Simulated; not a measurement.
Level of theory: DFT PBE, scalar-relativistic, plane waves, PAW. Settings: cutoff 420 eV, Γ-centred meshes spaced at most about 0.3 Å⁻¹, and about 0.25 Å⁻¹ or finer for metals (2π included), Gaussian smearing. No spin polarisation in the final relaxations.

Temperature and zero-point effects are left out. All come from trial cells, and lower structures may exist.

Problem. Which of these relaxed structures of TaNbO is the lowest in energy?
A.

Space group P3m1 (No. 156). a = 2.903 Å, b = 2.903 Å, c = 5.644 Å, α = 90.00°, β = 90.00°, γ = 120.00°
| atom | site | symmetry | x | y | z |
| --- | --- | --- | --- | --- | --- |
| Ta | 1a | 3m. | 0.0000 | 0.0000 | 0.3957 |
| Nb | 1b | 3m. | 0.3333 | 0.6667 | 0.9441 |
| O | 1c | 3m. | 0.6667 | 0.3333 | 0.6601 |

B.

Space group Pmmm (No. 47). a = 2.802 Å, b = 3.376 Å, c = 4.354 Å, α = 90.00°, β = 90.00°, γ = 90.00°
| atom | site | symmetry | x | y | z |
| --- | --- | --- | --- | --- | --- |
| Ta | 1a | mmm | 0.0000 | 0.0000 | 0.0000 |
| Nb | 1h | mmm | 0.5000 | 0.5000 | 0.5000 |
| O | 1c | mmm | 0.0000 | 0.0000 | 0.5000 |

C.

Space group Pmmn:1 (No. 59). a = 3.327 Å, b = 3.483 Å, c = 9.710 Å, α = 90.00°, β = 90.00°, γ = 90.00°
```
atom  site  symmetry       x       y       z
  Ta    2a       mm2  0.0000  0.0000  0.2194
  Nb    2b       mm2  0.0000  0.5000  0.4398
   O    2b       mm2  0.0000  0.5000  0.8792
```

Solution. B. It has space group Pmmm (No. 47); the next, A, with space group P3m1 (No. 156), lies 49 meV/atom higher. Counting O atoms around Nb and Ta (those within 1.25 times the shortest such distance or 1.15 times the sum of covalent radii), the lowest has Ta 2, Nb 4 and the next has Ta 3, Nb 3.

Weakly bound directions are ill-defined at this level, which has no dispersion term (Pmmn), and this can change margins and order among such cells. These runs have no spin–orbit coupling, which can matter for Ta. Cells relaxed within their symmetry can be saddle points. Some types were kept out of the candidates beforehand, so the set may lack a known form.

Time and hardware: 3 of the runs behind this (PBE cell relaxation; inputs of 3 to 6 atoms) needed 87 s to 4.7 min of wall time each, on one thread of Intel Xeon at 2.7 GHz. Launch command: `dft run input.yaml --threads 1 --pin off --max-ram 2560MiB --backend cpu --events-out ev --progress --plain --runs-dir out`. The hosts were shared, and the program was a development build.
